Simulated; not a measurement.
**Settings compared: H$_{2}$Se**

The input file (plane waves):

```yaml
crystal:
  lattice:
    - [0.0, 3.026006, 3.026006]
    - [3.026006, 0.0, 3.026006]
    - [3.026006, 3.026006, 0.0]
  atoms:
    - { symbol: H, position: [0.25, 0.25, 0.25] }
    - { symbol: H, position: [0.75, 0.75, 0.75] }
    - { symbol: Se, position: [0.0, 0.0, 0.0] }
  symmetry: { tolerance: 0.0003 }
kpoints:
  mp_grid: { grid: [5, 5, 5], shift: [0, 0, 0] }
magnetization:
  spin_polarized: false
scf:
  occupations: { method: methfessel_paxton, width: 0.1645 }
hamiltonian:
  pseudopotentials: { kind: paw }
  xc: pbe
basis:
  ecutwfc: 420
output:
  forces: true
  stress: true
  eigenvalues: true
relax:
  max_steps: 40
  cell: {}
```

Run with:

```bash
dft run input.yaml --threads 1 --pin off --max-ram 2560MiB --backend cpu --events-out ev --progress --plain --runs-dir out
```

Origin of the cell: a known structure type with other elements, at an estimated volume, so it need not be a known compound.

Output of this run (shortened):

```
Pseudopotentials: kind: paw
Pseudopotential: H, paw, valence charge 1, recommended cutoff 420 eV (normal), H.paw
Pseudopotential: Se, paw, valence charge 16, recommended cutoff 420 eV (normal), Se.paw
Functional definition: PBE
  exchange = pbe_x(kappa = kappa, mu = beta*pi^2/3)
  correlation = pbe_c(beta = beta)
Crystal: 3 atoms, lattice volume = 55.417 Å³
Basis set: ecut = 420 eV, 1067 PW (Γ), exchange–correlation on 60×60×60 points (8 copies of the dense FFT grid, shifted against one another)
Bands: 13, of which v1, the nominal top of the filled ones, is band 9 counted from 1 (8 counted from 0)
Symmetry: 48 space group operations
Space group: Fm-3m (ITA 225), of the structure as read, at distance tolerance 1.1e-3 Å
k-points: 10 of 125
[… 4 lines left out …]
Initial density: superposition of atomic densities (neutral atoms: chi_scale 0, normalization atom), corrected by the library's trained network
Functional: x = pbe(κ = 0.804, μ = 0.219515), c = pbe(β = 0.066725)
SCF iter   1: F=—  HF=-5496.600283 eV  Δρ=3.18e-3  dr2=7.54e-3
SCF iter   2: F=—  HF=-5496.600691 eV  S|Δr|=    0.00e0  Δρ=7.73e-4  dr2=5.62e-4
SCF iter   3: F=—  HF=-5496.600689 eV  S|Δr|=    0.00e0  Δρ=2.53e-4  dr2=3.92e-5
SCF iter   4: F=—  HF=-5496.600683 eV  S|Δr|=    0.00e0  Δρ=5.91e-5  dr2=1.46e-6
SCF iter   5: F=—  HF=-5496.600684 eV  S|Δr|=    0.00e0  Δρ=1.52e-5  dr2=1.37e-7
SCF iter   6: F=-5496.600684 eV  HF=-5496.600684 eV  S|Δr|=    0.00e0  Δρ=3.02e-6  dr2=4.60e-9
relax step   1: F+E_penalty+E_count = -5496.600684 eV  Δ(F+E_penalty+E_count) = +0.000e0 eV  max|allowed force component| = 6.264e-19 eV/Å  Δτ_max = 0.0000 Å  P = -12.509 GPa  Ω = 55.417 Å³ […]
relax step   2: F+E_penalty+E_count = -5497.219457 eV  Δ(F+E_penalty+E_count) = -6.188e-1 eV  max|allowed force component| = 1.253e-18 eV/Å  Δτ_max = 0.0000 Å  P = -12.931 GPa  Ω = 47.701 Å³ […]
relax step   3: F+E_penalty+E_count = -5497.770590 eV  Δ(F+E_penalty+E_count) = -5.511e-1 eV  max|allowed force component| = 1.337e-18 eV/Å  Δτ_max = 0.0000 Å  P = -11.974 GPa  Ω = 40.736 Å³ […]
relax step   4: F+E_penalty+E_count = -5498.186839 eV  Δ(F+E_penalty+E_count) = -4.162e-1 eV  max|allowed force component| = 2.024e-18 eV/Å  Δτ_max = 0.0000 Å  P = -8.292 GPa  Ω = 34.485 Å³ […]
relax step   5: F+E_penalty+E_count = -5498.325897 eV  Δ(F+E_penalty+E_count) = -1.391e-1 eV  max|allowed force component| = 1.048e-18 eV/Å  Δτ_max = 0.0000 Å  P = +2.374 GPa  Ω = 28.774 Å³ […]
relax step   6: F+E_penalty+E_count = -5498.331728 eV  Δ(F+E_penalty+E_count) = -5.831e-3 eV  max|allowed force component| = 1.175e-18 eV/Å  Δτ_max = 0.0000 Å  P = +0.156 GPa  Ω = 29.582 Å³ […]
relax step   7: F+E_penalty+E_count = -5498.331727 eV  Δ(F+E_penalty+E_count) = +1.225e-6 eV  max|allowed force component| = 7.770e-19 eV/Å  Δτ_max = 0.0000 Å  P = +0.001 GPa  Ω = 29.643 Å³ […]
relax step   8: F+E_penalty+E_count = -5498.327480 eV  Δ(F+E_penalty+E_count) = +4.246e-3 eV  max|allowed force component| = 1.542e-18 eV/Å  Δτ_max = 0.0000 Å  P = -0.062 GPa  Ω = 29.643 Å³  stress off target by 6.21e-2 GPa […]
relax step   9: F+E_penalty+E_count = -5498.327502 eV  Δ(F+E_penalty+E_count) = -2.199e-5 eV  max|allowed force component| = 1.783e-18 eV/Å  Δτ_max = 0.0000 Å  P = +0.000 GPa  Ω = 29.618 Å³ […]
relax step  10: F+E_penalty+E_count = -5498.327474 eV  Δ(F+E_penalty+E_count) = +2.781e-5 eV  max|allowed force component| = 1.289e-18 eV/Å  Δτ_max = 0.0000 Å  P = +0.000 GPa  Ω = 29.618 Å³  stress off target by 1.96e-4 GPa […]
SCF 10 converged in 3 iterations: F = -5498.327474 eV  dr2 = 6.53e-12
basis re-selected at this cell: Δ(F+E_penalty+E_count) = +2.781e-5 eV, ΔP = +0.000 GPa vs the last step (what re-selecting the basis moved, of the pressure what is left beyond the Pulay corre […]
SCF converged after 3 iterations
Stability not checked: this state was not tested for a lower state beside it, because cold or Methfessel-Paxton smearing, or corrected tetrahedra, fill the levels in a way that the test cannot read (fill_not_monotonic; […]
Free energy (F): -5498.327474 eV
Harris-Foulkes:  -5498.327474 eV  (|F-HF|=8.19e-12)
Internal energy: -5498.327359 eV  (E = F + TS)
E sigma→0 (E₀):  -5498.327446 eV
Entropy (-TS):   -0.000115 eV (-0.038 meV/atom)
Fermi energy:    7.614652 eV
--- Per-component energies (eV) ---
  E_band       = -391.420085
  E_kinetic    = 141.462648
  E_local      = -2366.155824  (includes V_loc(G=0)·N_el)
  E_nonlocal   = -591.827479
  E_hartree    = 1164.210294
  E_xc         = -120.614670
  E_vxc        = -119.524045  (∫ρ·V_xc dr)
  E_paw        = -1912.921148  (= ΣΔE_a)
  E_vpaw       = 216.206618  (= ΣTr[D̂ρ^β])
  E_aug_tail   = -0.002490  (compensation charges beyond the density's cutoff)
  E_ewald      = -1812.478689
  E_smearing   = -0.000115  (= −TS)
  Σ components = -5498.327474   (vs F -5498.327474, Δ=0.00e0)
--- Forces (eV/Å), atoms counted from 1 ---
  atom   1  H     -0.000000     0.000000    -0.000000
  atom   2  H     -0.000000     0.000000     0.000000
  atom   3  Se     0.000000     0.000000     0.000000
  max |Σ_I F_I| component: 2.89e-18 eV/Å
--- Stress (GPa, compression-positive) ---
        0.000196      -0.000000      -0.000000
        0.000000       0.000196       0.000000
       -0.000000       0.000000       0.000196
  P = ⅓ Tr σ = 0.0002 GPa (0.002 kbar)
--- Relaxed structure (8 steps of the walk, 8 accepted, 2 SCFs on fresh bases) ---
  F+E_penalty+E_count = -5498.327474 eV   max|allowed force component| = 1.289e-18 eV/Å   (the final SCF, on the basis selected at the relaxed cell)
  cell:  # Å, volume = 29.6184 Å³
    - [0.0, 2.455710, 2.455710]
    - [2.455710, 0.0, 2.455710]
    - [2.455710, 2.455710, 0.0]
  atoms:
    - { symbol: H, position: [0.25, 0.25, 0.25] }
    - { symbol: H, position: [0.750000, 0.75, 0.750000] }
    - { symbol: Se, position: [0.0, 0.0, 0.0] }
```

The same input was run again with these changes:

1. `hamiltonian.xc` pbe → pbesol; `basis.ecutrho_ratio` default → 12; `scf.initial_density.chi_scale` default → 0.1
2. `scf.mixing.algorithm` default → broyden; `scf.mixing.beta` default → 0.5; `scf.mixing.ndim` default → 16
3. `kpoints.mp_grid.shift` [0, 0, 0] → [0.5, 0.5, 0.5]; `hamiltonian.xc` pbe → pbesol
4. `scf.occupations` { method: methfessel_paxton, width: 0.1645 } → { method: fixed }; `scf.max_iter` default → 60

```
 run                end  SCF iterations  volume (Å³/atom)  max force component (eV/Å)  moment (μB)  ΔE(σ→0) (meV/atom)
base          converged              50              9.87                       0.000            –                   0
   1          converged              42              9.51                       0.000            –                   –
   2          converged              52              9.87                       0.000            –                0.00
   3          converged              61              9.79                       0.000            –                   –
   4  SCF not converged              60                 –                           –            –                   –
```

Energies are compared only where functional, datasets, charge and starting cell are the same.

Caveats of the base run: the k mesh is coarse if the cell is a metal; the relaxation held the start's symmetry, so the end may be a saddle point; wide smearing.

Run 3: the k mesh keeps only part of the crystal's symmetry.

The base run took 6.2 s on 1 thread of Intel(R) Xeon(R) Platinum 8488C (Sapphire Rapids), with other jobs on the host, peak memory 0.35 GiB, from the program's own first density.
